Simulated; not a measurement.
## (10−10) slab of wurtzite GaP, 24.3 Å thick as cut, bare faces

All numbers below come from DFT, PBEsol, PAW, plane waves.

Command:

```sh
dft run in.yaml --threads 8 --pin off --max-ram 118750MiB --runs-dir r --events-out ev --progress --plain --backend cuda --devices 0,
```

The input less its lattice and atoms:

```yaml
kpoints:
  mp_grid: { grid: [4, 6, 1] }
hamiltonian:
  xc: pbesol
scf:
  occupations: { method: fermi_dirac, width: 0.01 }
relax:
  f_tol: 0.03
  max_steps: 80
  escape_saddle: false
  adjacent_minimum: "off"
output:
  forces: true
  eigenvalues: true
  populations: true
```

Start:

```xyz
32
Lattice="0.0000 0.0000 6.3158 3.8335 0.0000 0.0000 0.0000 37.3458 0.0000" Properties=species:S:1:pos:R:3 pbc="T T T"
Ga    3.8211    7.6056    0.0101
Ga    1.9353   10.9041    6.2650
Ga    3.8008   14.2292    0.0125
Ga    1.9256   17.5519    0.0069
Ga    3.8142   20.8522    0.0473
Ga    1.9313   24.1454    0.0137
Ga    3.8246   27.5388    0.0055
Ga    1.9541   30.8545    0.0389
Ga    1.9225    6.4821    3.1592
Ga    0.0038    9.8256    3.1333
Ga    1.9100   13.1327    3.1687
Ga    0.0221   16.4973    3.2122
Ga    1.9063   19.7911    3.1540
Ga    0.0035   23.1041    3.1530
Ga    1.9150   26.4178    3.1738
Ga    3.8302   29.7222    3.1814
P     0.0027    7.6104    2.3948
P     1.9294   10.9339    2.3883
P     3.7819   14.2498    2.3530
P     1.9273   17.6027    2.3692
P     0.0043   20.8613    2.3595
P     1.9091   24.2271    2.3473
P     0.0383   27.5126    2.3943
P     1.9069   30.8064    2.3942
P     1.9028    6.4780    5.5336
P     3.7976    9.8057    5.5125
P     1.9250   13.0953    5.4995
P     0.0010   16.4705    5.5196
P     1.9168   19.7915    5.5155
P     0.0100   23.1019    5.5106
P     1.9306   26.3974    5.5533
P     3.8190   29.7236    5.5229
```

Steps:

```json
{"step": "start", "energy less the first (eV)": "0.000", "largest force component (eV/Å)": "1.457"}
{"step": "1", "energy less the first (eV)": "-1.042", "largest force component (eV/Å)": "1.019"}
{"step": "2", "energy less the first (eV)": "-1.556", "largest force component (eV/Å)": "0.502"}
{"step": "3", "energy less the first (eV)": "-1.669", "largest force component (eV/Å)": "0.136"}
{"step": "4", "energy less the first (eV)": "-1.676", "largest force component (eV/Å)": "0.046"}
{"step": "5", "energy less the first (eV)": "-1.677", "largest force component (eV/Å)": "0.005"}
```

A structure on the way, about -1.56 eV from the start:

```
Ga P
1.0
     0.00000    0.00000    6.31582
     3.83346    0.00000    0.00000
     0.00000   37.34575    0.00000
Ga P
16 16
Direct
  0.97918 0.99732 0.20193
  0.99510 0.49937 0.29219
  0.00055 0.99646 0.38121
  0.00119 0.50109 0.47031
  0.00211 0.99826 0.55910
  0.00180 0.50221 0.64797
  0.00397 0.00079 0.73714
  0.03626 0.50291 0.81741
  0.53488 0.50031 0.18220
  0.50060 0.00018 0.26270
  0.50022 0.49613 0.35155
  0.50267 0.00217 0.44082
  0.50087 0.49897 0.52962
  0.50022 0.00021 0.61845
  0.49965 0.50255 0.70735
  0.48215 0.99959 0.79732
  0.35975 0.00016 0.20236
  0.37088 0.50023 0.29208
  0.37461 0.99591 0.38137
  0.37534 0.50200 0.47039
  0.37531 0.99922 0.55911
  0.37528 0.50036 0.64799
  0.37607 0.00266 0.73671
  0.38587 0.49973 0.82969
  0.88351 0.49741 0.16936
  0.87236 0.99868 0.26267
  0.87392 0.49663 0.35168
  0.87594 0.00089 0.44065
  0.87493 0.49851 0.52960
  0.87439 0.00190 0.61845
  0.87472 0.50111 0.70764
  0.86198 0.00285 0.79737
```

End:

```xyz
32
Lattice="0.0000 0.0000 6.3158 3.8335 0.0000 0.0000 0.0000 37.3458 0.0000" Properties=species:S:1:pos:R:3 pbc="T T T"
Ga    3.8326    7.5129    6.2198
Ga    1.9163   10.9073    6.2854
Ga    3.8325   14.2386    6.2983
Ga    1.9166   17.5595    6.3010
Ga    3.8332   20.8771    6.3027
Ga    1.9169   24.1903    6.3062
Ga    3.8333   27.4870    0.0010
Ga    1.9159   30.3465    0.3336
Ga    1.9158    6.9860    3.4893
Ga    3.8328    9.8458    3.1570
Ga    1.9159   13.1424    3.1470
Ga    3.8333   16.4554    3.1442
Ga    1.9165   19.7731    3.1433
Ga    0.0003   23.0940    3.1413
Ga    1.9168   26.4253    3.1291
Ga    3.8331   29.8197    3.0641
P     3.8326    7.5965    2.3189
P     1.9161   10.9309    2.3383
P     3.8327   14.2430    2.3453
P     1.9166   17.5601    2.3470
P     3.8333   20.8794    2.3481
P     1.9170   24.2023    2.3501
P     0.0001   27.5448    2.3623
P     1.9164   31.0536    2.4686
P     1.9159    6.2791    5.6244
P     3.8330    9.7878    5.5183
P     1.9157   13.1305    5.5067
P     3.8333   16.4534    5.5055
P     1.9165   19.7726    5.5051
P     0.0002   23.0897    5.5042
P     1.9166   26.4019    5.4979
P     3.8328   29.7363    5.4788
```

Self-consistency was reached.

Time: 19 s of wall time on one NVIDIA GB300 with 8 processor threads, on a host shared with other runs; peak host memory 2.5 GiB.

Q: How much energy did the relaxation gain, and which atom moved most?

A: 1.68 eV in 5 steps, from a start with small random displacements; atom 9 (Ga) moved 0.60 Å, the median atom 0.05 Å (drift of the whole cell removed).
